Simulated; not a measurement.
Sn$_{3}$GeO$_{8}$: computed properties

All numbers below come from DFT PBE, scalar-relativistic, plane waves, PAW.

Cutoff 420 eV; k points 6×6×6 on the computed 12-atom cell (Γ-centred); Gaussian smearing, width 0.02 eV; no spin polarisation.

The structure is relaxed at this level of theory with its symmetry kept, and needn't be the ground state of this composition.

```xyz
12
Lattice="3.5482 2.0486 2.9880 -3.5482 2.0486 2.9880 0.0000 -4.0971 2.9880" Properties=species:S:1:pos:R:3 pbc="T T T"
Sn    1.7741   -1.0243    2.9880
Sn    0.0000    2.0486    2.9880
Sn   -1.7741   -1.0243    2.9880
Ge    0.0000    0.0000    0.0000
O     0.0000    0.0000    3.1519
O    -1.8908   -1.7306    4.9900
O     2.4441   -0.7721    4.9900
O    -0.5534    2.5027    4.9900
O     0.0000    0.0000    5.8121
O     1.8908    1.7306    3.9740
O    -2.4441    0.7721    3.9740
O     0.5534   -2.5027    3.9740
```

Q: Formation energy from the elements' standard states (uncorrected)?

A: -1.469 eV/atom.

Q: Kohn–Sham band gap?

A: 0.60 eV, indirect from (0.000, 0.135, 0.312) to Γ.

Q: Orbital (Löwdin) character of the top 1 eV of the valence band?

A: O 2p 97 %.

Q: Orbital (Löwdin) character of the lowest 1 eV of the conduction band?

A: Sn 5s 35 %, O 2p 32 %, O 2s 20 %, Ge 4s 9 %.

Q: Electron masses at the edge by direction of the standard setting (m_e; one valley, along these axes only; no spin-orbit coupling)?

A: x: 0.12; y: 0.12; z: 0.13.

Q: Hole masses at the edge by direction of the standard setting (m_e; one valley, along these axes only; no spin-orbit coupling)?

A: x: 1.4; y: 4.4; z: 2.3.

The cell was found from a structure generator's guess, not taken from experiment. Kohn–Sham gaps at this level usually fall short of measured ones. Löwdin shares on free-atom orbitals overweight diffuse shells in the empty bands.

Wall time of the runs with 12 atoms in the input, where recorded: PBE cell relaxation, 58 s; PBE single point, 2.2 min. They ran on one thread of Arm Neoverse V2. Launch command: `dft run input.yaml --threads 1 --pin off --max-ram 2560MiB --backend cpu --events-out ev --progress --plain --runs-dir out`. This isn't a like-for-like benchmark. The hosts were shared, and the program was a development build.
